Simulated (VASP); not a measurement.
# C3ClH3 in VASP: settings compared, part 2 of 2

VASP 6.6.1.

## Step 4: Vibrations by finite differences, PBE+D3(BJ)

The input, INCAR:

```
ALGO = Fast
EDIFF = 1E-7
ENCUT = 400
GGA = PE
IBRION = 5
ISIF = 2
ISMEAR = 0
ISYM = 0
IVDW = 12
LASPH = True
LCHARG = False
LREAL = False
LWAVE = False
NBANDS = 20
NELM = 80
NFREE = 2
NSW = 1
POTIM = 0.015
PREC = Accurate
SIGMA = 0.01
```

The input, KPOINTS:

```
k-points
0
Gamma
  1 1 1
```

The input, POSCAR:

```
H3C3Cl                                  
1.0
   14.5438257926      0.0000000000      0.0000000000
    0.0000000000     15.0438257926      0.0000000000
    0.0000000000      0.0000000000     15.5438257926
  C               Cl              H             
     3     1     3
Selective dynamics
Direct
0.5747489788000024  0.4197757299000031  0.5307713942999968  T T T
0.5194940365829439  0.4759317160596336  0.5099616349806922  T T T
0.4530978380196203  0.5425098189856398  0.4852682466343077  T T T
0.5070640420755060  0.6450796838036741  0.4511122269732024  T T T
0.6242294279020585  0.3705885341518627  0.5490070062565697  T T T
0.4077176075263048  0.5598839423940642  0.5391682950567935  T T T
0.4107684839035208  0.5199255523886261  0.4310079962448125  T T T
```

Potentials or basis: VASP PAW PBE potentials, release 64 (C, Cl, H).

Started as:

```
> cat potpaw_PBE.64/C/POTCAR potpaw_PBE.64/Cl/POTCAR potpaw_PBE.64/H/POTCAR > POTCAR
> mpirun -np 4 vasp_gam > vasp.out
```

OUTCAR:

```text
EDIFF = 1E-7
   ENCUT = 400
   GGA = PE
   IBRION = 5
   ISIF = 2
   ISMEAR = 0
   ISYM = 0
   IVDW = 12
   LASPH = True
   LREAL = False
   NELM = 80
   NFREE = 2
   NSW = 1
   POTIM = 0.015
   PREC = Accurate
[... 460 lines left out ...]
  1Z   -24.130144   25.381768  -13.439172   17.266400  -18.277689    9.445442    0.251611   -0.312425   -0.303966    0.055506    0.089494   -0.074406    6.556990   -6.818361    4.350774    0.029026   -0.093908    0.094449   -0.029389    0.031121   -0.073121
  2X    45.534986  -45.132894   17.282821  -63.180801   57.815699  -22.143311   16.019416   -9.730654    3.740207   -1.151937   -0.190983    0.042840   -0.383013    0.225734   -0.090095    1.623664   -1.546675    0.574259    1.537685   -1.440226    0.593279
  2Y   -45.429652   50.221261  -18.297938   57.824106  -68.513402   23.227096  -11.074117   14.792533   -3.359218   -0.367047    3.720317   -1.401579    0.226297   -0.391241    0.147055   -1.167569    0.793820   -0.043493   -0.012018   -0.623289   -0.271923
  2Z    17.371372  -18.272076    9.444564  -22.124127   23.202840  -16.773543    4.216167   -3.319056    7.528974    0.106388   -1.396478    0.329925   -0.091256    0.148292   -0.048647   -1.325431    1.416137   -0.991757    1.846887   -1.779659    0.510483
  3X     0.441173   -0.637043    0.250506   16.023294  -11.070949    4.219537  -45.288381    8.043799   -2.739340    4.939331    3.973556   -1.366085   -0.325888   -0.215517    0.083706   12.687817   -3.968824  -11.238224   11.522655    3.874978   10.789901
  3Y    -0.680240    0.400732   -0.312156   -9.731328   14.791667   -3.320954    8.039582  -32.621913   -6.225824    2.817233    7.260462   -1.492810   -0.185960   -0.246439   -0.124118   -4.076286    4.734609    5.009572    3.816999    5.680881    6.466289
  3Z     0.266038   -0.310459   -0.304869    3.735189   -3.352248    7.529676   -2.737729   -6.252156  -48.494175   -0.949406   -1.456914    3.374218    0.073423   -0.126529   -0.539430  -11.304207    5.109602   19.106529   10.916691    6.388704   19.328050
  4X     0.063520   -0.146674    0.055943   -1.152174   -0.365227    0.105224    4.939315    2.812747   -0.950436   -5.271003   -5.718538    1.950513    0.029878    0.030266   -0.009775    0.704452    1.821298   -0.331608    0.686012    1.566127   -0.819862
  4Y     0.283088   -0.268158    0.088914   -0.190817    3.722207   -1.396590    3.980842    7.263501   -1.461912   -5.718107  -13.235649    3.914607   -0.073401   -0.101933    0.038053    0.642316    0.854151   -0.349367    1.076078    1.765881   -0.833706
  4Z    -0.075909    0.056419   -0.062276    0.039281   -1.390923    0.331608   -1.373175   -1.481195    3.377850    1.943185    3.889781   -3.215637    0.018103    0.052372   -0.005355   -0.875439   -1.922799    0.228046    0.323955    0.796345   -0.654236
  5X    18.597905  -17.118857    6.564340   -0.382599    0.227342   -0.091245   -0.329434   -0.185043    0.073182    0.028118   -0.073189    0.026666  -17.872242   17.074606   -6.544803   -0.022386    0.035076   -0.026173   -0.019361    0.040065   -0.001968
  5Y   -17.067765   19.568240   -6.826210    0.225125   -0.388119    0.148333   -0.215828   -0.244746   -0.127402    0.029952   -0.104209    0.041894   17.077015  -18.876594    6.771575   -0.000384   -0.002399   -0.003194   -0.048115    0.047828   -0.004995
  5Z     6.537123   -6.818688    4.350019   -0.089713    0.147230   -0.048726    0.084660   -0.125391   -0.540275   -0.010099    0.038094   -0.006432   -6.537898    6.764060   -3.777141    0.073852   -0.064630    0.038001   -0.057925    0.059324   -0.015445
  6X    -0.065477    0.010714    0.029626    1.624836   -1.168385   -1.325328   12.685858   -4.080991  -11.294769    0.703867    0.642578   -0.879049   -0.021583   -0.001634    0.074136  -13.852118    4.260885   12.181064   -1.075383    0.336833    1.214321
  6Y    -0.038738    0.002291   -0.094302   -1.547292    0.794760    1.416770   -3.966360    4.735227    5.099988    1.819868    0.850844   -1.927039    0.033745   -0.003301   -0.064713    4.257852   -6.443943   -5.083559   -0.559076    0.064121    0.652855
  6Z     0.129725   -0.159906    0.092413    0.573660   -0.041247   -0.993124  -11.245540    5.015345   19.105858   -0.330440   -0.350425    0.230236   -0.026106   -0.002937    0.037747   12.189337   -5.091106  -20.107885   -1.290637    0.630277    1.634755
  7X    -0.059650   -0.018401   -0.028559    1.533789   -0.009621    1.845915   11.517447    3.819999   10.906370    0.684343    1.075001    0.319260   -0.020546   -0.048603   -0.057535   -1.077372   -0.558252   -1.290059  -12.578010   -4.260124  -11.695393
  7Y    -0.116799    0.158290    0.029924   -1.440156   -0.625884   -1.779271    3.871701    5.679282    6.377804    1.566171    1.761106    0.788430    0.038900    0.044575    0.058914    0.337874    0.061562    0.629712   -4.257690   -7.078930   -6.105513
  7Z    -0.078234    0.101078   -0.073287    0.595664   -0.274418    0.513335   10.799596    6.474004   19.329746   -0.821104   -0.833258   -0.661728   -0.001951   -0.005213   -0.012914    1.213053    0.653627    1.638571  -11.707025   -6.115820  -20.733723

 Eigenvectors and eigenvalues of the dynamical matrix
 ----------------------------------------------------

   1 f  =  101.874932 THz   640.099076 2PiTHz 3398.181951 cm-1   421.320675 meV
             X         Y         Z           dx          dy          dz
      8.359049  6.315033  8.250218     0.243757   -0.252554    0.096701
      7.555431  7.159834  7.926755    -0.068105    0.071742   -0.027458
      6.589776  8.161423  7.542925     0.002333   -0.003138    0.001201
      7.374651  9.704466  7.012010    -0.000147   -0.000414    0.000109
      9.078684  5.575069  8.533669    -0.621765    0.640431   -0.245176
      5.929774  8.422796  8.380738     0.003015   -0.001259   -0.002848
      5.974145  7.821669  6.699513     0.002797    0.000870    0.003058
[... 191 lines left out ...]
  21 f/i=    0.761453 THz     4.784348 2PiTHz   25.399324 cm-1     3.149113 meV
             X         Y         Z           dx          dy          dz
      8.359049  6.315033  8.250218    -0.047587    0.155406    0.573744
      7.555431  7.159834  7.926755    -0.015268   -0.002609    0.080588
      6.589776  8.161423  7.542925     0.019566   -0.200495   -0.523312
      7.374651  9.704466  7.012010     0.054307   -0.053423   -0.021390
      9.078684  5.575069  8.533669    -0.022325    0.085182    0.292794
      5.929774  8.422796  8.380738    -0.164817   -0.100075   -0.272192
      5.974145  7.821669  6.699513     0.181981   -0.093668   -0.265197
```

It took 20 min on 4 MPI ranks of Intel Xeon 6975P-C (Granite Rapids), shared host; peak memory 0.68 GiB.

What came out:

```yaml
Highest_phonon_frequency_at_Γ_LO-TO_splitting_left_out: 3398 cm⁻¹
Most_unstable_mode: 25i cm⁻¹
Dispersion_energy_per_atom: -0.019 eV
```

Phonon frequencies in cm⁻¹ (negative: imaginary):
```csv
q point,frequencies
"(0.000, 0.000, 0.000)",-25 -10 -5 0 7 19 170 306 441 623 655 688 883 962 1148 1229 1415 2166 3007 3051 3398
```

Caveat: some modes are imaginary; the standard files for N, O and F lose accuracy on very short bonds.
